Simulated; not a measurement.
Method: DFT PBE, scalar-relativistic, plane waves, PAW. All cells share a 420 eV cutoff and Γ-centred k meshes spaced about 0.3 Å⁻¹ or finer (0.25 for metals, 2π included). No spin polarisation.

All energies are static (0 K, no zero-point motion).

Two forms of Al₅Cu₃ were relaxed alike.

A.

```
CELL_PARAMETERS angstrom
5.52182 0.00000 0.00000
0.00000 5.52182 0.00000
0.00000 0.00000 3.78362
ATOMIC_POSITIONS crystal
Al 0.00000 0.00000 0.00000
Al 0.74545 0.25455 0.50000
Al 0.25455 0.74545 0.50000
Al 0.25455 0.25455 0.50000
Al 0.74545 0.74545 0.50000
Cu 0.50000 0.50000 0.00000
Cu 0.50000 0.00000 0.00000
Cu 0.00000 0.50000 0.00000
```

B.

```
CELL_PARAMETERS angstrom
2.81420 0.00000 0.00000
0.00000 2.81420 0.00000
0.00000 0.00000 14.41609
ATOMIC_POSITIONS crystal
Al 0.00000 0.00000 0.85457
Al 0.00000 0.00000 0.14543
Al 0.00000 0.00000 0.38155
Al 0.00000 0.00000 0.61845
Al 0.50000 0.50000 0.00000
Cu 0.50000 0.50000 0.26388
Cu 0.50000 0.50000 0.50000
Cu 0.50000 0.50000 0.73612
```

Task: Which placement of the atoms is lower in energy, and by how much?

Result: B is lower, by 40 meV/atom. The two share one framework of sites and differ in which element sits where. A has Al and Cu ordered on fcc sites, space group P4/mmm (No. 123), 14.4 Å³/atom and no gap on its mesh; B has Al and Cu ordered on fcc sites, space group P4/mmm (No. 123), 14.3 Å³/atom and no gap. Counting all near atoms (those within 1.25 times the shortest distance at each site), A and B both have Al 12, Cu 12. In A, Al on a site of symmetry 4/mmm is surrounded by 8 Al at 2.74 Å and 4 Cu at 2.76 Å; around Al on a site of symmetry m2m lie 6 Cu at 2.69–2.72 Å and 6 Al at 2.71–2.81 Å; Cu on a site of symmetry 4/mmm has 8 Al at 2.69 Å and 4 Cu at 2.76 Å; 1 more site not described. In B, Al on a site of symmetry 4mm is surrounded by 4 Cu at 2.62 Å and 8 Al at 2.81–2.89 Å; Al on a second site of symmetry 4mm is surrounded by 8 Cu at 2.61–2.62 Å and 4 Al at 2.81 Å; around Cu on a site of symmetry 4mm lie 8 Al at 2.61–2.62 Å and 4 Cu at 2.81 Å; 2 more sites not described. Both come from invented guesses. The lowest form computed isn't among them: it has space group R-3m (No. 166), 15.4 Å³/atom and lies 69 meV/atom below the best shown.

Time and hardware: 12 of the runs behind this (PBE cell relaxation; inputs of 8 atoms) took 23 s to 4.4 min of wall time each (median 57 s), on one thread of Arm Neoverse V2. Launch command: `dft run input.yaml --threads 1 --pin off --max-ram 2560MiB --backend cpu --events-out ev --progress --plain --runs-dir out`. The hosts were shared, so the times are rough. The program was a development build.
